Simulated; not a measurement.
A relaxed cell of GaAs2 is given with its symmetry left out. The cell was found from a structure generator's guess, not taken from experiment.

The calculation used DFT PBE, scalar-relativistic, plane waves, PAW. Cutoff 420 eV, Γ-centred mesh, Gaussian smearing, no spin polarisation.

```cif
data_structure
_symmetry_space_group_name_H-M 'P 1'
_symmetry_Int_Tables_number 1
_cell_length_a 3.8354
_cell_length_b 3.8354
_cell_length_c 5.3904
_cell_angle_alpha 90.000
_cell_angle_beta 90.000
_cell_angle_gamma 120.000
_cell_volume 68.67
loop_
_atom_site_label
_atom_site_type_symbol
_atom_site_fract_x
_atom_site_fract_y
_atom_site_fract_z
_atom_site_occupancy
Ga1 Ga 0.00000 0.00000 0.50000 1
As1 As 0.33333 0.66667 0.77286 1
As2 As 0.33333 0.66667 0.22714 1
```

The zero of energy is the elements' standard structures at the same level; no fitted shifts are applied.

(1) What space group does it have?

(2) What is its formation energy per atom?

(3) Is it a metal?

## Answers

(1) P-6m2 (No. 187). Conventional cell: a = 3.835 Å, c = 5.390 Å. Around Ga lie 6 As at 2.66 Å; As is surrounded by 1 As at 2.45 Å, 3 Ga at 2.66 Å and 1 As at 2.94 Å.

(2) +0.15 eV/atom. The separate elements lie lower, so it is unstable against them.

(3) Yes, bands cross the Fermi level on the 12×12×8 mesh.

The last run used a 12×12×8 mesh (in the run's order of axes) for its 3-atom cell and Gaussian smearing of 0.10 eV. An odd number of electrons in the primitive cell allows no gap without spin; a larger cell or a magnetic state could open one. The cell is a metal run without spin; a magnetic state may lie lower. The reference form of As is held partly by dispersion forces, which this level lacks. A structure relaxed within its symmetry needn't be a true minimum. Another cell of the same search, in P-3m1, lies 185 meV/atom lower, so this cell isn't the stable form at this level.

Timing: 4 of the runs behind this (PBE cell relaxation; inputs of 3 to 6 atoms) took 17 s to 3.2 min of wall time each, on one thread of Intel Xeon Platinum 8488C (Sapphire Rapids). Launch command: `dft run input.yaml --threads 1 --pin off --max-ram 2560MiB --backend cpu --events-out ev --progress --plain --runs-dir out`. The hosts were shared, so the times are rough. The program was a development build.
